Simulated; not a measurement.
# Relaxing scandium (fcc)

Level of theory: DFT, revPBE, plane waves (420 eV) with PAW, scalar-relativistic. (PAW data from PBE, frozen cores regenerated.)

k-point mesh 12×12×12, Fermi-Dirac smearing 0.1 eV, no spin polarisation. Cell and atoms relax.

Starting structure:

```
CELL_PARAMETERS angstrom
0.00000 2.32086 2.32086
2.32086 0.00000 2.32086
2.32086 2.32086 0.00000
ATOMIC_POSITIONS crystal
Sc 0.00000 0.00000 0.00000
```

Task: What cell does the relaxation end in?

Result: Fm-3m with a = 4.674 Å; 25.53 Å³ per atom against 25.00 at the start (2.1 %).

Task: How much energy does the relaxation gain?

Result: 1.7 meV per atom.

Path of the relaxation (the plane waves are chosen anew near the end, which can shift the energy a little):

```csv
step,E − E(final) (meV/atom),V (Å³/atom),P (GPa),max force (eV/Å)
0,1.71,25.002,1.05,0.000
1,0.11,25.568,-0.07,0.000
2,0.10,25.531,0.00,0.000
3,0.00,25.531,0.00,0.000
```

Timing: the revPBE relaxation behind this took 1.6 s (wall time) on 2 threads of Intel Xeon 6975P-C (Granite Rapids). Command: `dft run input.yaml --threads 2 --pin off --max-ram 5120MiB --backend cpu --events-out ev --progress --plain --runs-dir out`. The host was shared, and the program was a development build.
